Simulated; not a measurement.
Method: DFT PBE, scalar-relativistic, plane waves, PAW. Settings: cutoff 420 eV, Γ-centred meshes spaced at most about 0.3 Å⁻¹, and about 0.25 Å⁻¹ or finer for metals (2π included), Gaussian smearing. No spin polarisation in the final relaxations.

These are static total energies at zero pressure.

Compare these two cells of Al₂C₃, each relaxed at this level.

1.

```xyz
5
Lattice="4.2038 0.0000 0.0000 -2.1019 3.6406 0.0000 0.0000 0.0000 3.9614" Properties=species:S:1:pos:R:3 pbc="T T T"
Al    0.0000    2.4271    1.0654
Al    2.1019    1.2135    2.8960
C     0.4230    0.7327    0.0000
C     3.3578    0.0000    0.0000
C    -1.6789    2.9079    0.0000
```

2.

```xyz
5
Lattice="2.5607 0.0000 0.0000 -1.2804 2.2176 0.0000 0.0000 0.0000 11.2959" Properties=species:S:1:pos:R:3 pbc="T T T"
Al    1.2804    0.7392    3.6740
Al    1.2804    0.7392    7.6219
C     0.0000    1.4784    0.0000
C     1.2804    0.7392    0.0000
C     1.2804    0.7392    5.6480
```

Question: Which form is favoured at zero pressure, and by what margin per atom?

Answer: Cell 2 is lower, by 32 meV/atom. Cell 1 has space group P321 (No. 150), 12.1 Å³/atom and no gap on its mesh; cell 2 has space group P-6m2 (No. 187), 12.8 Å³/atom and no gap. Counting C atoms around Al (those within 1.25 times the shortest such distance or 1.15 times the sum of covalent radii), cell 1 has Al 3 and cell 2 has Al 1. Cell 1 holds C–C units of three or more atoms (shortest 1.47 Å); cell 2 holds C–C nets (shortest 1.48 Å). Even the lower one lies +0.85 eV/atom against the reference forms of the elements (uncorrected), so neither is stable at this level. Both come from invented guesses. A third cell relaxed alike, in P1, lies 0.47 eV/atom below the lower of the two; the P-6m2 cell fell into it when its atoms were moved at random.

Weakly bound directions are ill-defined at this level, which has no dispersion term (P-6m2), and this can change margins and order among such cells. A magnetic state wasn't ruled out in cells without spin, among them P-6m2. Cells relaxed within their symmetry can be saddle points.

Timing: 3 of the runs behind this (PBE cell relaxation; inputs of 5 to 10 atoms) took 2.3 to 27 min of wall time each, on one thread of Intel Xeon at 2.7 GHz. Launch command: `dft run input.yaml --threads 1 --pin off --max-ram 2560MiB --backend cpu --events-out ev --progress --plain --runs-dir out`. The hosts were shared, and the program was a development build.
